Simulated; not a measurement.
Method: DFT PBE, scalar-relativistic, plane waves, PAW. All cells share a 420 eV cutoff and Γ-centred k meshes spaced at most about 0.3 Å⁻¹ (about 0.25 or finer for metals, 2π included). No spin polarisation.

These are static total energies at zero pressure.

Compare these two cells of Si2Ge2P, each relaxed at this level.

A.

```
Si Ge P
1.0
     3.52362    0.00000    0.00000
    -1.76181    3.05155    0.00000
     0.00000    0.00000    8.07093
Si Ge P
2 2 1
Cartesian
  1.7618 1.0172 6.6439
  0.0000 2.0344 1.4270
  1.7618 1.0172 3.1378
  0.0000 2.0344 4.9331
  0.0000 0.0000 0.0000
```

B.

```
Si Ge P
1.0
     3.60512    0.00000    0.00000
     0.00000    3.60512    0.00000
     0.00000    0.00000    6.83060
Si Ge P
2 2 1
Direct
  0.50000 0.50000 0.82346
  0.50000 0.50000 0.17654
  0.50000 0.00000 0.50000
  0.00000 0.50000 0.50000
  0.00000 0.00000 0.00000
```

Question: Which form is favoured at zero pressure, and by what margin per atom?

Answer: A is lower, by 0.32 eV/atom. A has space group P-3m1 (No. 164), 17.4 Å³/atom and no gap on its mesh; B has space group P4/mmm (No. 123), 17.8 Å³/atom and no gap. Counting Ge or Si atoms around P (for each partner element, those within 1.25 times its shortest distance or 1.15 times the sum of covalent radii, where it is the nearest in units of that sum or under 1.3; the shortest distance is added where it exceeds 1.18 times the sum of covalent radii), A has P 6 and B has P 8 from 2.8 Å. B holds Si–Si pairs (shortest 2.41 Å) and Ge–Ge nets (shortest 2.55 Å); in A the shortest Si–Si distance is 3.50 Å and the shortest Ge–Ge distance is 2.71 Å, near bonding range too. Even the lower one lies +0.25 eV/atom against the reference forms of the elements (uncorrected), so neither is stable at this level. In A, Si is surrounded by 3 P at 2.48 Å and 3 Ge at 2.66 Å; Ge has 3 Si at 2.66 Å and 3 Ge at 2.71 Å; around P lie 6 Si at 2.48 Å. In B, Si is surrounded by 1 Si at 2.41 Å, 4 P at 2.82 Å and 4 Ge at 2.85 Å; Ge has 4 Ge at 2.55 Å and 4 Si at 2.85 Å; around P lie 8 Si at 2.82 Å. Both come from invented guesses. Shaken at random and relaxed again, A came back. The lowest form computed isn't among them: it has space group R-3m (No. 166), 17.3 Å³/atom and lies 22 meV/atom below the best shown.

Cells without such a test can be saddle points. Some types were kept out of the candidates beforehand, so the set may lack a known form.
